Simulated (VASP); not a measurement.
# CuAu: molecular dynamics with a thermostat, by thermostat

CuAu, P4/mmm (no. 123), 8 atoms in the cell. PBE, molecular dynamics; PAW potentials Au, Cu (PBE set).

| Thermostat | Mean temperature (K) | Rise of the mean potential energy above the start (meV/atom) | Electronic steps per ionic step after the first |
|---|---|---|---|
| none (NVE) | 148 | 17.5 | 4.0 |
| Nose, MDALGO 0, SMASS 0 | 301 | 45.7 | 4.0 |
| Nose-Hoover, SMASS 0.1 | 292 | 34.7 | 4.0 |
| Nose-Hoover, SMASS 0 | 290 | 33.9 | 4.0 |
| Andersen, probability 0.5 | 215 | 48.4 | 7.2 |
| Andersen, probability 0.01 | 271 | 34.2 | 4.1 |
| Langevin, friction 50/ps | 284 | 38.7 | 6.3 |
| Langevin, friction 10/ps | 308 | 38.8 | 5.0 |
| Nose-Hoover chain of 4, period 10 steps, NRESPA 2, NS 3 | 310 | 35.2 | 4.0 |
| Nose-Hoover chain of 1, period 40 steps | 403 | 48.9 | 4.0 |
| CSVR, period 5 steps | 286 | 30.9 | 4.0 |

Limits: 609 fs of 8 atoms are too short for converged averages; the cell is only 3.7 Å across, so each atom moves in step with near copies of itself; row 5: redrawing many velocities at each step lowers the printed temperature under the true one.

## Input of the first row

INCAR:
```
SYSTEM = CuAu
GGA = PE ; PREC = Normal
ENCUT = 300 ; EDIFF = 1E-5
NELMIN = 4 ; NELM = 60
ALGO = Fast ; LREAL = Auto
LASPH = .TRUE. ; ISMEAR = -1
SIGMA = 0.05 ; ISYM = 0
LWAVE = .FALSE. ; LCHARG = .FALSE.
IBRION = 0 ; NSW = 203
POTIM = 3.0 ; TEBEG = 300
TEEND = 300 ; ISIF = 2
RANDOM_SEED = 916231 0 0 ; MDALGO = 1
ANDERSEN_PROB = 0.0 ; KPAR = 4
```

KPOINTS:
```
k-points
0
Gamma
  2 2 3
```

POSCAR:
```
CuAu
1.0
    5.6214989104      0.0000000000      0.0000000000
    0.0000000000      5.6214989104      0.0000000000
    0.0000000000      0.0000000000      3.6850000000
Au Cu
4 4
Direct
    0.0000000000      0.0000000000      0.0000000000
    0.0000000000      0.5000000000      0.0000000000
    0.5000000000      0.0000000000      0.0000000000
    0.5000000000      0.5000000000      0.0000000000
    0.2500000000      0.2500000000      0.5000000000
    0.2500000000      0.7500000000      0.5000000000
    0.7500000000      0.2500000000      0.5000000000
    0.7500000000      0.7500000000      0.5000000000
```

Commands:
```
cat potpaw_PBE.64/Au/POTCAR potpaw_PBE.64/Cu/POTCAR > POTCAR
mpirun -np 4 vasp_std > vasp.out
```

Changes of the last row against the first:
```
- MDALGO = 1
- ANDERSEN_PROB = 0.0
+ MDALGO = 5
+ CSVR_PERIOD = 5
```

VASP 6.6.1 took 251 s on 4 cores (AMD EPYC 9R45 (Zen 5)), a shared host.
